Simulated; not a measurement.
An input:

```yaml
crystal:
  lattice:
    - [2.3184568702, 0.0, 0.0]
    - [0.0, 2.3184568702, 0.0]
    - [0.0, 0.0, 2.3184568702]
  atoms:
    - { symbol: Ni, position: [0.0, 0.0, 0.0], spin: 0.529 }
hamiltonian:
  xc: pbesol
  pseudopotentials:
    kind: paw
    paw:
      Ni: "pseudopotentials/Ni.paw"
basis:
  ecutwfc: 420
  fft_grid_basis: typed
kpoints:
  mp_grid: { grid: [15, 15, 15], shift: [0, 0, 0] }
magnetization:
  spin_polarized: true
scf:
  occupations: { method: fermi_dirac, width: 0.05 }
  lower_state_search: "off"
output:
  stress: true
```

Output

```
Warning: the record states the generating functional pbe (its physics header spells it `PBE`), which answers neither for hamiltonian.xc's functional nor for the pbesol family's — results may be inconsistent (PPs are generated against a specific XC)
Engine: dft, aarch64-unknown-linux-gnu
Pseudopotentials: kind: paw
Pseudopotential: Ni, paw, valence charge 18, recommended cutoff 420 eV (normal) 
Functional definition: PBEsol
  exchange = pbesol_x
  correlation = pbesol_c
Crystal: 1 atoms, lattice volume = 12.462 Å³
Basis set: ecut = 420 eV, 251 PW (Γ)
Bands: 14, of which v1, the nominal top of the filled ones, is band 9 counted from 1 (8 counted from 0)
Symmetry: 48 space group operations
Space group: Pm-3m (ITA 221), of the structure as read, at distance tolerance 2.3e-5 Å
Magnetic group: BNS 221.92 (UNI 1594), of the structure as read, at distance tolerance 2.3e-5 Å
k-points: 120 of 3375
Non-local potential: Ni, projectors of the file, l = 0: 3, l = 1: 2, l = 2: 3, l = 3: 1
PAW form: soft (Blöchl's): semilocal exchange-correlation on the pseudo side does not see the compensation charge
PAW frozen core: Ni, regenerated for the run's functional, and the local potential with it (the file was generated under x = pbe(κ = 0.804, μ = 0.2195149727645171), c = pbe(β = 0.06672455060314922))
PAW one-centre angular grid: Ni, 590 points (default); XC on 64 Gauss nodes
Initial density: superposition of atomic densities (chi_scale 0.1, normalization cell)
Starting moments: Σ|m| = 0.529 μB on 1 of 1 site
Initial wavefunctions: pseudopotential atomic-orbital guess
Functional: x = pbesol(κ = 0.804, μ = 0.12345679012345678), c = pbesol(β = 0.046)
iter 1 solved again at ethr=2.05e-3 eV; its pass at ethr=3.10e-3 eV (dr2=3.70e-1 eV) is discarded
SCF iter   1: F=—  HF=-5804.236600 eV  |F-HF|=—  |Δ(HF+E_count)|=         —  Δρ=3.77e-2 (↑3.77e-2 ↓3.25e-2)  dr2=3.65e-1  dr2_m=2.34e-3  M=0.466 μB ∫|m|=0.470 μB  β_m=0.30  ethr=2.05e-3  ⟨swp⟩=1.0  Hψ=22620  notcnv=0
SCF iter   2: F=—  HF=-5804.209242 eV  |F-HF|=—  |Δ(HF+E_count)|=   2.74e-2  Δρ=1.64e-2 (↑1.64e-2 ↓8.94e-3)  dr2=5.04e-2  dr2_m=2.68e-3  M=0.474 μB ∫|m|=0.483 μB  β_m=1.00  ethr=2.03e-3  ⟨swp⟩=2.3  Hψ=4734  notcnv=0
SCF iter   3: F=—  HF=-5804.202342 eV  |F-HF|=—  |Δ(HF+E_count)|=   6.90e-3  Δρ=8.75e-3 (↑8.75e-3 ↓5.21e-3)  dr2=1.83e-2  dr2_m=5.43e-4  M=0.474 μB ∫|m|=0.495 μB  β_m=1.00  ethr=2.80e-4  ⟨swp⟩=2.0  Hψ=5240  notcnv=0
SCF iter   4: F=—  HF=-5804.193116 eV  |F-HF|=—  |Δ(HF+E_count)|=   9.23e-3  Δρ=4.71e-3 (↑1.35e-3 ↓4.71e-3)  dr2=1.03e-3  dr2_m=5.94e-4  M=0.486 μB ∫|m|=0.511 μB  β_m=1.00  ethr=1.01e-4  ⟨swp⟩=2.0  Hψ=4561  notcnv=0
SCF iter   5: F=—  HF=-5804.194908 eV  |F-HF|=—  |Δ(HF+E_count)|=   1.79e-3  Δρ=2.46e-3 (↑1.01e-3 ↓2.46e-3)  dr2=4.64e-4  dr2_m=9.66e-5  M=0.490 μB ∫|m|=0.517 μB  β_m=1.00  ethr=5.73e-6  ⟨swp⟩=2.0  Hψ=5001  notcnv=0
SCF iter   6: F=—  HF=-5804.196430 eV  |F-HF|=—  |Δ(HF+E_count)|=   1.52e-3  Δρ=1.06e-3 (↑2.83e-4 ↓1.06e-3)  dr2=6.66e-5  dr2_m=4.49e-5  M=0.493 μB ∫|m|=0.521 μB  β_m=0.30  ethr=2.58e-6  ⟨swp⟩=2.1  Hψ=5027  notcnv=0
Mixer restart at iter 6: flushing history
spin-set hold released at iteration 6 (site moments contracting): the magnetisation degrees of freedom join the quasi-Newton model from the next iteration; the mixer history was flushed
SCF iter   7: F=—  HF=-5804.197022 eV  |F-HF|=—  |Δ(HF+E_count)|=   5.92e-4  Δρ=1.13e-3 (↑9.56e-4 ↓1.13e-3)  dr2=7.48e-6  dr2_m=1.21e-4  M=0.497 μB ∫|m|=0.525 μB  β_m=0.58  ethr=3.70e-7  ⟨swp⟩=2.2  Hψ=4082  notcnv=0
SCF iter   8: F=—  HF=-5804.197908 eV  |F-HF|=—  |Δ(HF+E_count)|=   8.86e-4  Δρ=3.45e-3 (↑4.46e-4 ↓3.45e-3)  dr2=8.41e-4  dr2_m=3.41e-4  M=0.511 μB ∫|m|=0.542 μB  β_m=0.65  ethr=4.16e-8  ⟨swp⟩=3.1  Hψ=6683  notcnv=0
SCF iter   9: F=—  HF=-5804.198028 eV  |F-HF|=—  |Δ(HF+E_count)|=   1.20e-4  Δρ=3.42e-3 (↑3.42e-3 ↓1.01e-3)  dr2=1.32e-3  dr2_m=1.80e-4  M=0.519 μB ∫|m|=0.551 μB  β_m=0.62  ethr=4.16e-8  ⟨swp⟩=3.2  Hψ=8205  notcnv=0
SCF iter  10: F=—  HF=-5804.197875 eV  |F-HF|=—  |Δ(HF+E_count)|=   1.53e-4  Δρ=1.35e-3 (↑1.35e-3 ↓2.06e-4)  dr2=1.49e-4  dr2_m=4.51e-5  M=0.528 μB ∫|m|=0.561 μB  β_m=0.81  ethr=4.16e-8  ⟨swp⟩=2.4  Hψ=6332  notcnv=0
SCF iter  11: F=—  HF=-5804.197872 eV  |F-HF|=—  |Δ(HF+E_count)|=   3.22e-6  Δρ=3.79e-4 (↑3.79e-4 ↓6.11e-5)  dr2=1.02e-5  dr2_m=4.14e-6  M=0.536 μB ∫|m|=0.569 μB  β_m=0.90  ethr=4.16e-8  ⟨swp⟩=2.2  Hψ=5346  notcnv=0
iter 12 did not close the SCF: its close was put off for a magnetic moment that had not settled (scf_convergence_deferred on its scf_iter line)
SCF iter  12: F=-5804.197872 eV  HF=-5804.197872 eV  |F-HF|=7.02e-9  |Δ(HF+E_count)|=   3.80e-7  Δρ=2.92e-5 (↑2.92e-5 ↓1.82e-5)  dr2=1.23e-8  dr2_m=6.34e-8  M=0.539 μB ∫|m|=0.573 μB  β_m=0.89  ethr=5.56e-10  ⟨swp⟩=3.4  Hψ=13187  notcnv=0
SCF iter  13: F=-5804.197872 eV  HF=-5804.197872 eV  |F-HF|=1.44e-9  |Δ(HF+E_count)|=   3.65e-8  Δρ=3.79e-6 (↑3.79e-6 ↓1.43e-6)  dr2=1.53e-9  dr2_m=2.96e-10  M=0.539 μB ∫|m|=0.573 μB  ethr=6.85e-11  ⟨swp⟩=2.2  Hψ=10974  notcnv=0
SCF 1 converged in 13 iterations: F = -5804.197872 eV  dr2 = 1.53e-9
SCF converged after 13 iterations
Magnetization: 0.5393 μB (9.2696 up, 8.7304 down)
Absolute magnetization: 0.5734 μB (∫|ρ↑−ρ↓|, with the PAW one-centre terms)
Spin contamination: 0.0027 ħ² per cell (⟨S²⟩ above its minimum at these occupations)
Per-site moments (μB) at R_I (Å): [(0.5538197809723462, 0.9563634589575001)]
Free energy (F): -5804.197872 eV
Harris-Foulkes:  -5804.197872 eV  (|F-HF|=1.44e-9)
Internal energy: -5804.180823 eV  (E = F + TS)
E sigma→0 (E₀):  -5804.189348 eV
Entropy (-TS):   -0.017049 eV (-17.049 meV/atom)
Fermi energy:    15.082431 eV
--- Per-component energies (eV) ---
  E_band       = -333.924425
  E_kinetic    = 282.613131
  E_local      = -3761.810153  (includes V_loc(G=0)·N_el)
  E_nonlocal   = 639.650444
  E_hartree    = 1570.704673
  E_xc         = -83.404559
  E_vxc        = -107.908155  (∫ρ·V_xc dr)
  E_paw        = -1597.352017  (= ΣΔE_a)
  E_vpaw       = -527.876413  (= ΣTr[D̂ρ^β])
  E_aug_tail   = 0.000501  (compensation charges beyond the density's cutoff)
  E_ewald      = -2854.780131
  E_core_change = 0.197289  (= ΣΔE_core)
  E_smearing   = -0.017049  (= −TS)
  E_closure    = -0.000000  (closes the sum)
  Σ components = -5804.197872   (vs F -5804.197872, Δ=0.00e0)
--- Stress (GPa, compression-positive) ---
       -5.785681       0.000000       0.000000
        0.000000      -5.785681       0.000000
        0.000000       0.000000      -5.785681
  P = ⅓ Tr σ = -5.7857 GPa (-57.857 kbar)
```

Time and hardware: the PBEsol equation of state behind this took 2.3 s of wall time on 2 threads of Arm Neoverse V1. The host was shared, so the time is rough. The program was a development build.
